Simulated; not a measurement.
The elements of this relaxed trial crystal are hidden behind letters.

```
lattice vectors (Å)
   0.0000    5.2710    5.2710
   5.2710    0.0000    5.2710
   5.2710    5.2710    0.0000
fractional positions
X 0.7500 0.7500 0.7500
X 0.5000 0.5000 0.5000
Z 0.6250 0.6250 0.1250
Z 0.1250 0.6250 0.6250
Z 0.6250 0.6250 0.6250
Z 0.6250 0.1250 0.6250
```

These are results of DFT PBE, scalar-relativistic, plane waves, PAW, not measurements. Cutoff 420 eV, Γ-centred 4×4×4 mesh (6-atom cell), Gaussian smearing of 0.02 eV, no spin polarisation.

* Space group: Fd-3m (No. 227)
* Conventional cell: a = 10.542 Å
* Volume per atom: 48.82 Å³
* Density: 1.55 g/cm³
* Formation energy: −1.033 eV/atom
* Gap on the 4×4×4 mesh of the 6-atom cell: 2.65 eV

Energies are uncorrected and count from the elements' standard states at the same level.

Q: X is a d-block element of period 4 and Z is a p-block element of period 3. Which elements are they?

A: X = Zn, Z = Cl, so the formula is ZnCl2, here in the beta-cristobalite type. Density times volume gives a mean mass of 1.55 × 48.82/1.6605 = 45.6 u per atom, and this set has 45.4 u. Among the elements that the hints allow, noble gases aside, only these give it. Around Zn lie 4 Cl at 2.28 Å; Cl is surrounded by 2 Zn at 2.28 Å.

Kohn–Sham gaps at this level usually fall short of measured ones. A structure relaxed within its symmetry needn't be a true minimum.

Wall time of the runs with 6 atoms in the input, where recorded: PBE single point, 4.3 s; PBE cell relaxation (2 runs), 21 to 49 s each. They ran on one thread of Arm Neoverse V1. Launch command: `dft run input.yaml --threads 1 --pin off --max-ram 2560MiB --backend cpu --events-out ev --progress --plain --runs-dir out`. The times give a sense of scale, and aren't a controlled comparison. The hosts were shared, and the program was a development build.
